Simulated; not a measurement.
Structure: an ordered 8-atom cell of B4Sb3As on the zincblende lattice (R3m), at its r2SCAN minimum. The symmetry is R3m (No. 160, trigonal); conventional cell a = 3.637 Å, c = 35.620 Å, 17.00 Å³ an atom. As has 4 B at 2.07–2.20 Å; Sb has 4 B at 2.24–2.28 Å; Sb has 4 B at 2.24–2.27 Å; B has 3 As at 2.20 Å and 1 Sb at 2.28 Å; B has 4 Sb at 2.24–2.27 Å; B has 1 As at 2.07 Å and 3 Sb at 2.24 Å.

3 runs of a PAW code on this cell differ in the functional (and in the settings that go with it). Levels are in eV from each run's valence top; v1 is the last filled band, c1 the first empty one.

Run A, mean stress 0.0 GPa (compression positive):
```tsv
point	v5	v3	v1	c1	c2	c3
Γ	-0.97	-0.20	0.00	1.04	2.61	2.79
T	-1.45	-0.56	-0.30	1.07	2.55	2.96
H₂	-5.28	-3.56	-3.10	2.23	2.33	3.30
```

Run B, mean stress -1.5 GPa (compression positive):
```tsv
point	v5	v3	v1	c1	c2	c3
Γ	-1.00	-0.20	0.00	2.23	3.80	3.99
T	-1.52	-0.57	-0.30	2.26	3.74	4.18
H₂	-5.60	-3.74	-3.24	3.33	3.44	4.43
```

Run C, mean stress -1.4 GPa (compression positive):
```tsv
point	v5	v3	v1	c1	c2	c3
Γ	-0.98	-0.20	0.00	1.58	3.13	3.33
T	-1.49	-0.56	-0.30	1.61	3.07	3.52
H₂	-5.50	-3.68	-3.19	2.66	2.78	3.75
```

Task: Match the runs to r2SCAN, HSE06, PBE0.

Result: A is r2SCAN, B is PBE0, C is HSE06. In order of the gap: r2SCAN 0.84, HSE06 1.24, PBE0 1.89 eV. The stress vanishes for r2SCAN, which relaxed the cell.

All values are calculated for a non-magnetic cell, which may be hypothetical.

Spin-orbit coupling is left out, which matters wherever the heavy atoms make up the band edges.

The stress of a hybrid is loosely converged in these runs.

Wall times with 8 atoms in the input: PBE band structure, 22 s; r2SCAN single point, 29 s; PBE relaxation, 82 s; r2SCAN relaxation, 2 min; HSE06 single point, 10 min; PBE0 single point, 11 min. They ran on 4 threads of Arm Neoverse V1. Launch command: `dft run input.yaml --threads 4 --pin off --max-ram 6451MiB --backend cpu --events-out ev --progress --plain --runs-dir out`. This isn't a like-for-like benchmark. The hosts were shared, and the program was a development build.
